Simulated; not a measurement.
Method: DFT PBE, scalar-relativistic, plane waves, PAW, and for the lanthanide a 4f-in-core norm-conserving potential. All cells share a 690 eV cutoff and Γ-centred k meshes spaced about 0.3 Å⁻¹ or finer (0.25 for metals, 2π included). No spin polarisation.

Temperature and zero-point effects are left out.

Two forms of TmSn₄Br were relaxed alike.

A. Space group F-43m (No. 216), cubic, a = 8.744 Å. Tm has 12 Sn at 3.63 Å and 4 Br at 3.79 Å; Sn is surrounded by 6 Sn at 3.08–3.10 Å, 3 Br at 3.62 Å and 3 Tm at 3.63 Å; around Br lie 12 Sn at 3.62 Å and 4 Tm at 3.79 Å.

B. Space group P6/mmm (No. 191), hexagonal, a = 5.737 Å, c = 6.023 Å. Tm is surrounded by 2 Br at 3.01 Å and 6 Sn at 3.31 Å; around Sn on its first site lie 2 Sn at 3.01 Å, 3 Sn at 3.31 Å and 3 Tm at 3.31 Å; Sn on its second site is surrounded by 2 Sn at 3.01 Å, 3 Br at 3.31 Å and 3 Sn at 3.31 Å; Br is surrounded by 2 Tm at 3.01 Å and 6 Sn at 3.31 Å.

**Question.** Which is lower in energy, and by how much?

**Answer.** B is lower, by 18 meV/atom. A has space group F-43m (No. 216), 27.9 Å³/atom and no gap on its mesh; B has space group P6/mmm (No. 191), 28.6 Å³/atom and no gap. The shortest distance is 3.08 Å (Sn–Sn) in A and 3.01 Å (Tm–Br and Sn–Sn) in B. Both come from trial cells of a structure search, whose lowest cell (P6/mmm, 26.7 Å³/atom) lies 84 meV/atom below the lower of the two.

For metals, differences of a few meV/atom aren't resolved. Cells relaxed within their symmetry can be saddle points. Some structure types and database cells were kept out of the candidates from the start, so a known form may be missing.

The lanthanide is trivalent by construction, without f bands, f moments or other valences.

Timing: 3 of the runs behind this (PBE cell relaxation; inputs of 6 atoms) took 39 to 57 s of wall time each, on one thread of AMD EPYC 9R45 (Zen 5). Launch command: `dft run input.yaml --threads 1 --pin off --max-ram 2816MiB --backend cpu --events-out ev --progress --plain --runs-dir out`. The hosts were shared, and the program was a development build.
